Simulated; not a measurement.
Wanted: the native input for a run.

```yaml
Task: single point
Functional: PBE
Potentials_or_basis: built-in PAW
Cutoff: "420 eV (not typed: the program's choice for these potentials)"
k_mesh: 7 × 7 × 10
Occupations: gaussian, width 0.02 eV
Spin: no spin polarisation
```

MgSe:

```
Mg Se
1.0
     4.49026    0.00000    0.00000
    -2.24513    3.88868    0.00000
     0.00000    0.00000    2.75881
Mg Se
1 1
Direct
  0.00000 0.00000 0.00000
  0.66667 0.33333 0.50000
```

The cell was built by a generator and needn't be a form met in nature.

These files were run (other wordings do the same):

input.yaml

```yaml
crystal:
  lattice:
    - [4.49025951, 0.0, 0.0]
    - [-2.24512975, 3.8886788, 0.0]
    - [0.0, 0.0, 2.7588116]
  atoms:
    - { symbol: Mg, position: [0.0, 0.0, 0.0] }
    - { symbol: Se, position: [0.66666667, 0.33333333, 0.5] }
hamiltonian:
  xc: pbe
  pseudopotentials: { kind: paw }
kpoints:
  mp_grid: { grid: [7, 7, 10] }
scf:
  occupations: { method: gaussian, width: 0.02 }
output:
  forces: true
  stress: true
  eigenvalues: true
```

Potentials or basis: built-in PAW.

Launch:

```bash
$ dft run input.yaml --threads 2 --pin off --max-ram 5632MiB --backend cpu --events-out ev --progress --plain --runs-dir out
```

It gave:

- Pressure: 2.7 GPa
- Band gap on the k mesh: none (metal or under the smearing width)

Wall time 2.5 s on 2 threads of Arm Neoverse V1, with other jobs on the host, peak memory 0.33 GiB.
